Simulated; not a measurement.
Structure: a 10-atom cell of Sr2TiSnO6 built on the cubic perovskite structure (relaxed group P4/mmm), at its r2SCAN minimum. The symmetry is P4/mmm (No. 123, tetragonal); a = 3.992 Å, c = 7.951 Å in the conventional setting, 12.67 Å³ an atom. Around Sr lie 12 O at 2.76–2.87 Å; around Sn lie 6 O at 2.00–2.05 Å; around O lie 2 Sn at 2.00 Å and 4 Sr at 2.87 Å; around O lie 1 Ti at 1.92 Å and 1 Sn at 2.05 Å and 4 Sr at 2.82 Å; around Ti lie 6 O at 1.92–2.00 Å; around O lie 2 Ti at 2.00 Å and 4 Sr at 2.76 Å.

```
Sr Sn O Ti
1.0
     3.99190    0.00000    0.00000
     0.00000    3.99190    0.00000
     0.00000    0.00000    7.95091
Sr Sn O Ti
2 1 6 1
Direct
  0.00000 0.00000 0.74066
  0.00000 0.00000 0.25934
  0.50000 0.50000 0.00000
  0.00000 0.50000 0.00000
  0.50000 0.00000 0.00000
  0.50000 0.50000 0.74161
  0.00000 0.50000 0.50000
  0.50000 0.00000 0.50000
  0.50000 0.50000 0.25839
  0.50000 0.50000 0.50000
```

3 runs of the program on this cell differ in the functional (and in the settings that go with it). Levels are in eV from each run's valence top; v1 is the last filled band, c1 the first empty one.

Run A, mean stress -1.2 GPa (compression positive):
```tsv
point	v4	v3	v2	v1	c1	c2
Γ	-1.23	-0.68	-0.44	-0.44	3.43	4.29
X	-1.69	-1.12	-0.92	-0.10	4.62	5.28
M	-0.16	-0.04	-0.04	0.00	5.73	5.73
Z	-1.26	-1.26	-0.47	-0.47	3.43	4.56
R	-1.03	-0.76	-0.68	-0.53	4.63	5.28
A	-0.67	-0.52	-0.15	-0.01	5.61	5.61
```

Run B, mean stress 0.0 GPa (compression positive):
```tsv
point	v4	v3	v2	v1	c1	c2
Γ	-1.14	-0.65	-0.43	-0.43	2.34	3.34
X	-1.56	-1.06	-0.86	-0.07	3.43	3.99
M	-0.10	-0.01	-0.01	0.00	4.40	4.40
Z	-1.18	-1.18	-0.45	-0.45	2.34	3.39
R	-0.96	-0.69	-0.68	-0.48	3.44	3.99
A	-0.62	-0.60	-0.08	-0.02	4.31	4.31
```

Run C, mean stress -1.3 GPa (compression positive):
```tsv
point	v4	v3	v2	v1	c1	c2
Γ	-1.23	-0.68	-0.43	-0.43	4.17	5.03
X	-1.70	-1.12	-0.92	-0.11	5.38	6.06
M	-0.16	-0.04	-0.04	0.00	6.51	6.51
Z	-1.27	-1.27	-0.46	-0.46	4.17	5.32
R	-1.03	-0.76	-0.67	-0.54	5.40	6.06
A	-0.68	-0.51	-0.15	-0.01	6.38	6.38
```

Task: Match the runs to r2SCAN, HSE06, PBE0.

Result: A is HSE06, B is r2SCAN, C is PBE0. In order of the gap: r2SCAN 2.34, HSE06 3.43, PBE0 4.17 eV. The stress vanishes for r2SCAN, which relaxed the cell.

Note: simulated data, non-magnetic, for a generated structure that need not be the stable one.

Spin-orbit coupling is left out, which matters wherever the heavy atoms make up the band edges.

The program warns that its thresholds are loose for a hybrid's stress.

The meshes of the hybrids are coarse, so their gaps aren't converged to the digits shown.

Wall time of the runs with 10 atoms in the input: PBE band structure, 9.5 s on 2 threads; r2SCAN single point, 12 s on 2 threads; PBE0 single point, 28 s on one NVIDIA H100 GPU, with 2 threads; HSE06 single point, 29 s on one NVIDIA H100 GPU, with 2 threads; PBE relaxation, 40 s on 2 threads; r2SCAN relaxation, 51 s on 2 threads. They ran on 2 threads of AMD EPYC 7R13 (Zen 3), plus one NVIDIA H100 GPU for 2 of the runs. Launch command of the longest: `dft run input.yaml --threads 2 --pin off --max-ram 20275MiB --backend cpu --events-out ev --progress --plain --runs-dir out`. The times give a sense of scale, and aren't a controlled comparison. The hosts were shared, so the times are rough. The program was a development build.
